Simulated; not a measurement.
## Charge transition levels of P started on a N site in β-Si3N4 (first site at 0.700, 0.670, 0.417 in fractions of the cell)

Supercell of 42 atoms (a = 7.625 Å, b = 7.625 Å, c = 8.731 Å, α = 90.00°, β = 90.00°, γ = 120.00°), the single k point (¼, ¼, ¼) without its symmetry partners, the program with PAW and plane waves, without spin–orbit coupling. Each charge state was relaxed with PBEsol; other functionals are single points on PBEsol atoms unless said otherwise; where several starts ran, each row takes the lowest. The valence top and gap of the host come from its small cell on a dense mesh, with the band extrema sought between the mesh points, lined up by the mean potential. Energies hold the monopole and alignment terms (assumed dielectric constant 8) and put the Fermi level at the host's valence top.

PBEsol (host gap 4.19 eV):

| charge | energy less that of q = +1 (eV) | moment (μB) | nearest atoms to the placed atom or the middle of the vacant sites (Å) |
| --- | --- | --- | --- |
| +1 | 0.000 | 1.0 | Si 2.09, Si 2.09, Si 2.16, N 2.75 |
| 0 | 0.489 | 0 (no spin) | Si 2.06, Si 2.06, Si 2.09, Si 2.57 |
| −1 | 4.306 | 1.0 | Si 2.12, Si 2.12, Si 2.19, Si 2.52 |

(1) Where do the PBEsol transition levels lie? A level (q/q′) is [E(q′) − E(q)]/(q − q′).

HSE06 (atoms relaxed with HSE06) (host gap 5.76 eV):

```csv
charge,energy less that of q = +1 (eV),moment (μB),nearest atoms to the placed atom or the middle of the vacant sites (Å)
+1,0.000,1.0,"Si 2.09, Si 2.09, Si 2.15, N 2.76"
0,1.271,0 (no spin),"Si 2.05, Si 2.05, Si 2.08, Si 2.64"
```

(2) Where do the HSE06 (atoms relaxed with HSE06) transition levels lie? A level (q/q′) is [E(q′) − E(q)]/(q − q′).

Semilocal functionals tend to spread a hole or an electron that a hybrid traps.

## Answers

(1) Among the charges computed, from the valence top: (+1/0) at 0.49 eV; (0/−1) at 3.82 eV.

(2) Among the charges computed, from the valence top: (+1/0) at 1.27 eV.

Phosphorus on the nitrogen site gives a donor level low in the gap with both functionals, at 0.49 eV in PBEsol and 1.27 eV in HSE06. It therefore acts as a potential hole trap rather than a source of free carriers. P and N share a group, so the substitution adds no electron to be given up easily. However, the P 3p lone pair is less tightly bound than the N 2p states that form the host's valence top, which probably lifts an occupied level into the gap. The larger hybrid value may reflect a valence top lowered more than the defect state.

The three short Si–P distances are below a normal single bond in every charge state, a sign that the larger atom is squeezed in a site sized for nitrogen. In PBEsol the neutral centre can also take up an electron high in the gap, and the longer Si–P bonds suggest an orbital with Si–P antibonding character. Whether phosphorus prefers this site to a silicon site, where it would have a surplus electron, remains open.

Time and hardware: 14 of the runs behind this (inputs of 2 to 42 atoms) took 2.1 s to 16 min of wall time each (median 7.6 s), on 2 to 8 threads of Arm Neoverse V2 (where recorded), plus one NVIDIA GB200 or GB300 GPU for 8 of the runs. For example: PBEsol relaxation (2 runs, 42 atoms), 3.3 to 7.6 s each on one NVIDIA GB200 GPU, with 8 threads; PBEsol single point (5 runs, 2 to 42 atoms), 2.1 to 7.6 s each on 7 to 8 threads, plus one NVIDIA GB300 GPU for 2 of the runs; HSE06 relaxation (4 runs, 42 atoms), 9 to 66 s each on 7 to 8 threads, plus one NVIDIA GB200 GPU for 2 of the runs; HSE06 single point (2 runs, 2 to 4 atoms), 33 s to 16 min each on 2 to 8 threads, plus one NVIDIA GB300 GPU for one of the runs. This isn't a like-for-like benchmark. Some machines were shared with other jobs. The program was a development build.
